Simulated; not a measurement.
Here is an unrelaxed guess for Ta₃Ge.

```cif
data_structure
_symmetry_space_group_name_H-M 'P 1'
_symmetry_Int_Tables_number 1
_cell_length_a 4.5493
_cell_length_b 4.5493
_cell_length_c 4.5493
_cell_angle_alpha 60.000
_cell_angle_beta 60.000
_cell_angle_gamma 60.000
_cell_volume 66.58
loop_
_atom_site_label
_atom_site_type_symbol
_atom_site_fract_x
_atom_site_fract_y
_atom_site_fract_z
_atom_site_occupancy
Ta1 Ta 0.25000 0.25000 0.25000 1
Ta2 Ta 0.75000 0.75000 0.75000 1
Ta3 Ta 0.50000 0.50000 0.50000 1
Ge1 Ge 0.00000 0.00000 0.00000 1
```

These are results of DFT PBE, scalar-relativistic, plane waves, PAW, not measurements. Plane waves to 420 eV, a k mesh through Γ of 6×6×6 on the computed 4-atom cell and Gaussian smearing (0.10 eV); no spin polarisation.

Formation energies are uncorrected and refer to the elements' standard structures at the same level.

Task: What does a single point on this coarse mesh give?

Result: The pressure is 8.6 GPa (it wants to expand), the largest force is 0.00 eV/Å (symmetry fixes the atoms), and the energy is +0.12 eV/atom against the elements. The shortest distance is 2.79 Å.

Task: Is it a good guess?

Result: A good one: relaxing gains under 0.1 eV/atom (the start's value is from the coarse mesh, so the gain is rough) in 9 ionic steps and ends at +0.10 eV/atom on the finer mesh. The symmetry stays Fm-3m (No. 225). The end has the BiF3 (D0_3) type. The volume per atom grows by 4.6 %, from 16.6 to 17.4 Å³. The shortest distance goes from 2.79 Å (Ta–Ge and Ta–Ta) to 2.83 Å (Ta–Ge and Ta–Ta). Conventional cell: a = 6.532 Å. Around Ta on a site of symmetry -43m lie 4 Ge at 2.83 Å, 4 Ta at 2.83 Å and 6 Ta at 3.27 Å; Ta on a site of symmetry m-3m has 8 Ta at 2.83 Å and 6 Ge at 3.27 Å; Ge is surrounded by 8 Ta at 2.83 Å and 6 Ta at 3.27 Å.

The last run used a 12×12×12 mesh for its 4-atom cell and Gaussian smearing of 0.10 eV. These runs have no spin–orbit coupling, which can matter for Ta. The relaxation can't lower the symmetry of the start, and the grade says only how near the guess is to its own end. Symmetry constrained the relaxation, so the result can be a saddle point. Another cell of Ta3Ge relaxed alike, in P4/mmm, lies 280 meV/atom lower, so this cell isn't the stable form at this level.

Wall times with 4 atoms in the input, where recorded: PBE single point, 1.9 s; PBE cell relaxation (3 runs), 11 to 81 s each. They ran on one thread of Arm Neoverse V2. Launch command: `dft run input.yaml --threads 1 --pin off --max-ram 2560MiB --backend cpu --events-out ev --progress --plain --runs-dir out`. The times give a sense of scale, and aren't a controlled comparison. The hosts were shared, so the times are rough. The program was a development build.
